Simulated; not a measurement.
# PbI2: a single-point run

The task is a single-point run on PbI2. The structure is shown as the input types it.

Method: density functional or hybrid calculation with the settings of its input, plane waves (as first typed).

2 further runs of the same task are left out: 1 for a known fault of the program, 1 that didn't finish.

## 1. The structure to begin with

The structure is trigonal, space group P-3m1 (No. 164). The conventional cell has a = 4.564 Å, b = 4.564 Å, c = 7.048 Å, α = 90.00°, β = 90.00°, γ = 120.00°. Around Pb (site symmetry -3m) lie 6 I at 3.24 Å. I (site symmetry 3m) is surrounded by 3 Pb at 3.24 Å.

Structure file:

```
CELL_PARAMETERS angstrom
4.56408 0.00000 0.00000
-2.28204 3.95261 0.00000
0.00000 0.00000 7.04751
ATOMIC_POSITIONS crystal
Pb 0.00000 0.00000 0.00000
I 0.33333 0.66667 0.26671
I 0.66667 0.33333 0.73329
```

## 2. The run

input.yaml

```yaml
crystal:
  lattice:
    - [4.5640817111, 0.0, 0.0]
    - [-2.2820408555, 3.9526107068, 0.0]
    - [0.0, 0.0, 7.0475120395]
  atoms:
    - { symbol: Pb, position: [0.0, 0.0, 0.0] }
    - { symbol: I, position: [0.3333333333, 0.6666666667, 0.2667068044] }
    - { symbol: I, position: [0.6666666667, 0.3333333333, 0.7332931956] }
kpoints:
  mp_grid: { grid: [6, 6, 4] }
hamiltonian:
  xc: pbe
scf:
  occupations: { method: fixed }
  n_extra_bands: 4
  convergence: { dr2_threshold: 0.01 }
  max_iter: 73
output:
  forces: true
  stress: true
  eigenvalues: true
```

Command:

```sh
$ dft run input.yaml --threads 4 --pin off --max-ram 3686MiB --backend cpu --events-out ev --progress --plain --runs-dir out
```

**Question.** How will this run end, and is anything wrong with its input?

The run converged and reported no error, with warnings (force scf threshold loose, stress scf threshold loose). Its log warns: «scf.convergence.dr2_threshold = 1e-2 eV is looser than this run's default, which is 1e-7 eV or tighter. The error in the forces grows as the threshold's square root ...»

The threshold asked is loose, but the program put off the close and ended at dr2 = 1.9e-8, so little accuracy was lost here.

Run again and compare: delete scf.convergence.dr2_threshold (the default then holds).

Run times: two timed runs behind this (inputs of 3 atoms) took 2.6 s of wall time each, on 4 threads (processor not recorded). For example: PBE single point, 2.6 s. The program was a development build.
